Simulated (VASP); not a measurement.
## GaAs in VASP: convergence with empty bands

Crystal: GaAs.

```
Ga As
1.0
     5.45633    0.00000    0.00000
     0.00000    2.45426    2.07716
     0.00000   -2.45426    2.07716
Ga As
1 1
Cartesian
  0.0221 -0.0073 0.5994
  0.0032 -0.0120 2.9047
```

The cell was built by a generator and needn't be a form met in nature.

The cell isn't the ideal one: atoms moved at random, drawn with an rms of 0.02 Å.

- Program: VASP 6.6.1
- Task: single point
- Functional: PBE
- Potentials or basis: VASP PAW PBE potentials, release 64 (Ga_d, As)
- Cutoff: 520 eV
- k mesh: 4 × 6 × 6
- Occupations: gaussian, width 0.02 eV
- Spin: no spin polarisation

These are the settings of the first run; the series varies empty bands, with any setting tied to it.

Hardware: 1 thread of Intel(R) Xeon(R) Platinum 8488C (Sapphire Rapids) (shared host).

| empty bands | energy less the tightest run, at zero smearing (meV/atom) | SCF cycles | CPU time (s) | peak memory (GiB) |
| --- | --- | --- | --- | --- |
| 1 | 0.00 | 17 | 28 | 0.19 |
| 2 | 0.00 | 15 | 27 | 0.19 |
| 3 | 0.00 | 15 | 30 | 0.19 |
| 4 | 0.00 | 14 | 29 | 0.19 |
| 6 | 0.00 | 14 | 37 | 0.2 |
| 10 | 0.00 | 14 | 45 | 0.2 |
| 16 | 0.00 | 13 | 56 | 0.22 |

Against the tightest run, the energy stays within 1 meV/atom from 1 on. The tightest run that finished is the yardstick and may itself not be fully converged.
